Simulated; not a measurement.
Method: DFT PBE, scalar-relativistic, plane waves, PAW, and for the lanthanide a 4f-in-core norm-conserving potential. All cells share a 770 eV cutoff and Γ-centred k meshes spaced about 0.3 Å⁻¹ or finer (0.25 for metals, 2π included). No spin polarisation.

All energies are static (0 K, no zero-point motion).

Two forms of ErBe were relaxed alike.

A.

```xyz
4
Lattice="3.0912 0.0000 0.0000 0.0000 3.0912 0.0000 0.0000 0.0000 7.8538" Properties=species:S:1:pos:R:3 pbc="T T T"
Er    1.5456    0.0000    6.4482
Er    0.0000    1.5456    1.4055
Be    1.5456    0.0000    3.4769
Be    0.0000    1.5456    4.3768
```

B.

```xyz
2
Lattice="3.3689 0.0000 0.0000 0.0000 3.3689 0.0000 0.0000 0.0000 3.3689" Properties=species:S:1:pos:R:3 pbc="T T T"
Er    1.6844    1.6844    1.6844
Be    0.0000    0.0000    0.0000
```

Question: Which form is favoured at zero pressure, and by what margin per atom?

Answer: B is lower, by 185 meV/atom. A has space group P4/nmm (No. 129), 18.8 Å³/atom and no gap on its mesh; B has the caesium chloride type, space group Pm-3m (No. 221), 19.1 Å³/atom and no gap. Counting all near atoms (those within 1.25 times the shortest distance at each site; a plus sign parts nearer from farther groups), A has Er 9+4, Be 4 and B has Er 8+6, Be 8+6. Even the lower one lies +0.09 eV/atom against the reference forms of the elements (uncorrected), so neither is stable at this level. In A, around Er lie 5 Be at 2.97–3.01 Å, 4 Er at 3.09 Å and 4 Er at 3.56 Å; Be has 4 Be at 2.36 Å, 5 Er at 2.97–3.01 Å and 4 Be at 3.09 Å. In B, around Er lie 8 Be at 2.92 Å and 6 Er at 3.37 Å; around Be lie 8 Er at 2.92 Å and 6 Be at 3.37 Å. Both come from trial cells of a structure search.

With atoms moved at random, B came back. A had no clear such test and can be a saddle point.

The lanthanide is trivalent by construction, without f bands, f moments or other valences.

Wall time of the runs, where recorded: PBE cell relaxation (2 runs, 2 to 4 atoms), 76 s to 4.7 min each on one thread; PBE phonon run, 33 min on 3 threads. They ran on Intel Xeon at 2.5 GHz (Skylake/Cascade Lake). Launch command of the longest: `dft run input.yaml --threads 3 --pin off --max-ram 8448MiB --backend cpu --events-out ev --progress --plain --runs-dir out`. Each time covers all that its run computed. The hosts were shared, and the program was a development build.
